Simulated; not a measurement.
**From formation energies to a reaction energy: Ga4Sb3As**

These are results of DFT PBE, scalar-relativistic, plane waves, PAW, not measurements. All cells share a 420 eV cutoff and Γ-centred k meshes spaced at most about 0.3 Å⁻¹ (about 0.25 or finer for metals, 2π included). No spin polarisation.

The zero of energy is the elements' standard structures at the same level; no fitted shifts are applied.

Temperature and zero-point effects are left out. The k mesh leaves some 4 meV/atom of noise in the energy of each metallic cell. These runs have no spin–orbit coupling, which can matter for Sb. The reference form of As is held partly by dispersion forces, which this level lacks.

A trial structure of Ga4Sb3As (reached from: Sb and As ordered on zinc blende sites; relaxed: space group P-4m2 (No. 115), a = 4.315 Å, c = 12.193 Å) has a formation energy of -0.192 eV/atom. At its composition the lowest mixture among the elements and 5 reference phases computed alike (others may be missing) consists of these:

```tsv
phase	source	ΔE_f (eV/atom)
GaAs (F-43m)	COD	-0.352
GaSb (F-43m)	Materials Project	-0.166
```

Question: Write the balanced decomposition and find its energy per atom, per formula unit and per mole of formula units.

Answer: Balancing Ga, Sb and As gives Ga4Sb3As → GaAs + 3 GaSb. The left side holds 8 atoms, and the products take 2/8 (GaAs) and 6/8 (GaSb) of them. The mixture therefore lies at 2/8 × (-0.352) + 6/8 × (-0.166) = -0.213 eV/atom. The reaction energy is -0.213 − (-0.192) = -0.021 eV/atom. Times 8 atoms that is -0.168 eV per Ga4Sb3As, and times 96.485 it is -16 kJ per mole of Ga4Sb3As. Decomposition is downhill, so the trial structure is unstable against this mixture. A margin this small is within the errors of the functional.
